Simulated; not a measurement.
# Calculated with an electronic-structure code: NiP₃, settings compared

The input file (plane waves):

```yaml
crystal:
  lattice:
    - [3.41173546, 1.96976647, 3.24057678]
    - [-3.41173546, 1.96976647, 3.24057678]
    - [0.0, -3.93953294, 3.24057678]
  atoms:
    - { symbol: P, position: [0.7967, 0.255, 0.7967] }
    - { symbol: P, position: [0.7967, 0.7967, 0.255] }
    - { symbol: P, position: [0.255, 0.7967, 0.7967] }
    - { symbol: P, position: [0.2033, 0.745, 0.2033] }
    - { symbol: P, position: [0.745, 0.2033, 0.2033] }
    - { symbol: P, position: [0.2033, 0.2033, 0.745] }
    - { symbol: Ni, position: [0.2576, 0.2576, 0.2576] }
    - { symbol: Ni, position: [0.7424, 0.7424, 0.7424] }
  symmetry: { tolerance: 0.0003 }
kpoints:
  mp_grid: { grid: [4, 4, 4], shift: [0, 0, 0] }
magnetization:
  spin_polarized: false
scf:
  occupations: { method: fermi_dirac }
hamiltonian:
  pseudopotentials: { kind: paw }
  xc: r2scan
basis:
  ecutwfc: 500
output:
  forces: true
  stress: true
  eigenvalues: true
```

The command:

```bash
dft run input.yaml --threads 1 --pin off --max-ram 2560MiB --backend cpu --events-out ev --progress --plain --runs-dir out
```

Origin of the cell: a known structure type with other elements, at an estimated volume, so it need not be a known compound.

The smearing width isn't typed, so it takes its default of 0.1 eV.

Output of this run (shortened):

```
Warning: crystal.lattice misses the space group found at crystal.symmetry.tolerance 3.0e-4 in a digit that the deck types, which is why this is a warning: making the lattice exact moves one o […]
Pseudopotentials: kind: paw
Pseudopotential: P, paw, valence charge 5, recommended cutoff 500 eV (meta_gga), P.paw
Pseudopotential: Ni, paw, valence charge 18, recommended cutoff 500 eV (meta_gga), Ni.paw
Functional definition: r2SCAN
  exchange = r2scan_x(k0 = k0, k1 = k1, a1 = a1)
  correlation = r2scan_c
Crystal: 8 atoms, lattice volume = 130.666 Å³
Basis set: ecut = 500 eV, 3353 PW (Γ), exchange–correlation on 160×160×160 points (64 copies of the dense FFT grid, shifted against one another)
Bands: 41, of which v1, the nominal top of the filled ones, is band 33 counted from 1 (32 counted from 0)
Symmetry: 12 space group operations
[… 8 lines left out …]
Initial density: superposition of atomic densities (neutral atoms: chi_scale 0, normalization atom), corrected by the library's trained network
Functional: x = r2scan, c = r2scan; τ floored in thin density (d = 2e-4 eV/Å³)
SCF iter   1: F=—  HF=-16243.902383 eV  Δρ=2.67e-2  dr2=9.07e-1  dr2_τ=1.47e-1  defer=1
SCF iter   2: F=—  HF=-16244.284638 eV  Δρ=5.79e-2  dr2=3.25e0  dr2_τ=1.98e-2  defer=10  recentre
SCF iter   3: F=—  HF=-16244.032185 eV  Δρ=8.17e-3  dr2=8.79e-2  dr2_τ=6.09e-4  defer=10
SCF iter   4: F=—  HF=-16244.028260 eV  Δρ=2.08e-3  dr2=7.44e-3  dr2_τ=3.54e-4  defer=11
SCF iter   5: F=—  HF=-16244.028273 eV  Δρ=2.33e-3  dr2=5.85e-3  dr2_τ=9.06e-5  defer=11
SCF iter   6: F=—  HF=-16244.028104 eV  Δρ=7.40e-4  dr2=6.64e-4  dr2_τ=4.04e-6  defer=11
SCF iter   7: F=—  HF=-16244.028082 eV  Δρ=2.33e-4  dr2=7.10e-5  dr2_τ=6.16e-7  defer=11
SCF iter   8: F=—  HF=-16244.028079 eV  Δρ=5.84e-5  dr2=3.57e-6  dr2_τ=3.55e-8  defer=11
SCF iter   9: F=—  HF=-16244.028079 eV  Δρ=1.61e-5  dr2=5.59e-7  dr2_τ=5.88e-9  defer=11
SCF iter  10: F=—  HF=-16244.028079 eV  Δρ=2.70e-5  dr2=8.49e-7  dr2_τ=3.65e-9
SCF iter  11: F=-16244.028079 eV  HF=-16244.028079 eV  Δρ=3.38e-6  dr2=2.64e-8  dr2_τ=4.09e-10
SCF 1 converged in 11 iterations: F = -16244.028079 eV  dr2 = 2.64e-8
SCF converged after 11 iterations
Free energy (F): -16244.028079 eV
Harris-Foulkes:  -16244.028079 eV  (|F-HF|=1.68e-8)
Internal energy: -16243.913627 eV  (E = F + TS)
E sigma→0 (E₀):  -16243.970853 eV
Entropy (-TS):   -0.114452 eV (-14.307 meV/atom)
Fermi energy:    9.182527 eV
--- Per-component energies (eV) ---
  E_band       = -848.714480
  E_kinetic    = 992.498109
  E_local      = -10588.045583  (includes V_loc(G=0)·N_el)
  E_nonlocal   = 1492.820912
  E_hartree    = 4514.698828
  E_xc         = -506.928113
  E_vxc        = -622.739035  (∫ρ·V_xc dr)
  E_paw        = -6753.594900  (= ΣΔE_a)
  E_vpaw       = -1187.332741  (= ΣTr[D̂ρ^β])
  E_aug_tail   = 0.000465  (compensation charges beyond the density's cutoff)
  E_vtau       = 34.697256  (kinetic-family band-sum trace: ∫τ·v_τ [+ j·A + Jᵃ·Aᵃ] dr)
  E_ewald      = -5394.218153
  E_core_change = -1.145190  (= ΣΔE_core)
  E_smearing   = -0.114452  (= −TS)
  Σ components = -16244.028079   (vs F -16244.028079, Δ=0.00e0)
--- Forces (eV/Å), atoms counted from 1 ---
  atom   1  P     -1.958376     1.130669    -2.311325
[… 2 lines left out …]
  atom   4  P      1.958376    -1.130669     2.311325
  atom   5  P     -1.958376    -1.130669     2.311325
  atom   6  P      0.000000     2.261338     2.311325
  atom   7  Ni     0.000000     0.000000    -0.170656
  atom   8  Ni    -0.000000    -0.000000     0.170656
  max |Σ_I F_I| component: 8.60e-16 eV/Å
--- Stress (GPa, compression-positive) ---
        4.270686       0.000000       0.000000
        0.000000       4.270686       0.000000
        0.000000       0.000000      -3.730711
  P = ⅓ Tr σ = 1.6036 GPa (16.036 kbar)
```

The same input was run again with these changes:

1. `basis.ecutwfc` 500 → "36.7 Ry"
2. `kpoints.mp_grid.grid` [4, 4, 4] → [5, 5, 5]
3. `kpoints.mp_grid.grid` [4, 4, 4] → [5, 5, 5]; `scf.eigensolver.kind` default → davidson
4. `basis.ecutwfc` 500 → "40 Ry/bohr"; `scf.max_iter` default → 50

| run | end | SCF iterations | P (GPa) | max force component (eV/Å) | moment (μB) | ΔE(σ→0) (meV/atom) |
| --- | --- | --- | --- | --- | --- | --- |
| base | converged | 11 | 1.60 | 2.311 | – | 0 |
| 1 | converged | 11 | 1.60 | 2.311 | – | 0.01 |
| 2 | converged | 11 | 1.54 | 2.264 | – | 4.57 |
| 3 | converged | 12 | 1.54 | 2.264 | – | 4.57 |
| 4 | input refused | 0 | – | – | – | – |

Energies are compared only where functional, datasets, charge and starting cell are the same.

Caveats of the base run: no spin polarisation, so a magnetic state may lie lower; the k mesh is coarse if the cell is a metal.

Run 1: the cutoff lies below the datasets' advice.

The base run ran for 8.2 s on 1 thread of Intel(R) Xeon(R) Platinum 8559C (Emerald Rapids), on a shared host, peak memory 0.73 GiB, from the program's own first density.
